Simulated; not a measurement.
Method: DFT PBE, scalar-relativistic, plane waves, PAW. All cells share a 420 eV cutoff and Γ-centred k meshes spaced at most about 0.3 Å⁻¹ (about 0.25 or finer for metals, 2π included). No spin polarisation.

Each guess is relaxed in cell and atoms at zero pressure, on a coarse mesh first where it starts far from rest and then on a converged one. The steps can't lower the symmetry of the start, but it can rise. Energies are static (0 K, no zero-point motion).

Two unrelaxed guesses for In3B2As:

Guess 1.

Space group P-3m1 (No. 164). a = 3.598 Å, b = 3.598 Å, c = 9.186 Å, α = 90.00°, β = 90.00°, γ = 120.00°
| atom | site | symmetry | x | y | z |
| --- | --- | --- | --- | --- | --- |
| In | 2d | 3m. | 0.3333 | 0.6667 | 0.6650 |
| In | 1a | -3m. | 0.0000 | 0.0000 | 0.0000 |
| B | 2d | 3m. | 0.3333 | 0.6667 | 0.1647 |
| As | 1b | -3m. | 0.0000 | 0.0000 | 0.5000 |

Guess 2.

Space group P-6m2 (No. 187). a = 4.154 Å, b = 4.154 Å, c = 9.256 Å, α = 90.00°, β = 90.00°, γ = 120.00°
```csv
atom,site,symmetry,x,y,z
In,1a,-6m2,0.0000,0.0000,0.0000
In,1d,-6m2,0.3333,0.6667,0.5000
In,1c,-6m2,0.3333,0.6667,0.0000
B,2i,3m.,0.6667,0.3333,0.7523
As,1b,-6m2,0.0000,0.0000,0.5000
```

Question: Where do they end, and which end is lower?

Answer: Guess 1 ends lower, by 281 meV/atom. Guess 1: P-3m1 at 17.2 Å³/atom → P-3m1 at 18.2 Å³/atom; Guess 2: P-6m2 at 23.1 Å³/atom → P-6m2 at 21.2 Å³/atom. The shortest distance is 2.50 Å (In–B) in the end of guess 1 and 1.62 Å (B–B) in the end of guess 2. The end of guess 2 holds B–B pairs (shortest 1.62 Å); in the end of guess 1 the shortest B–B distance is 3.47 Å. End of guess 1. Conventional cell: a = 3.702 Å, c = 9.206 Å. In on a site of symmetry 3m is surrounded by 3 B at 2.50 Å and 3 As at 2.89 Å; around B lie 6 In at 2.50–2.54 Å; As is surrounded by 6 In at 2.89 Å; 1 more site not described. End of guess 2. Conventional cell: a = 4.959 Å, c = 5.983 Å. In on its first site has 3 In at 2.86 Å, 6 B at 2.97 Å and 2 As at 2.99 Å; around B lie 1 B at 1.62 Å and 6 In at 2.97 Å; As is surrounded by 5 In at 2.86–2.99 Å; 2 more sites not described.

Ends held by symmetry can be saddle points. Even the lowest of the cells shown lies +0.76 eV/atom against the elements. Some candidate types were left out of the draw beforehand, so a known form may be missing.
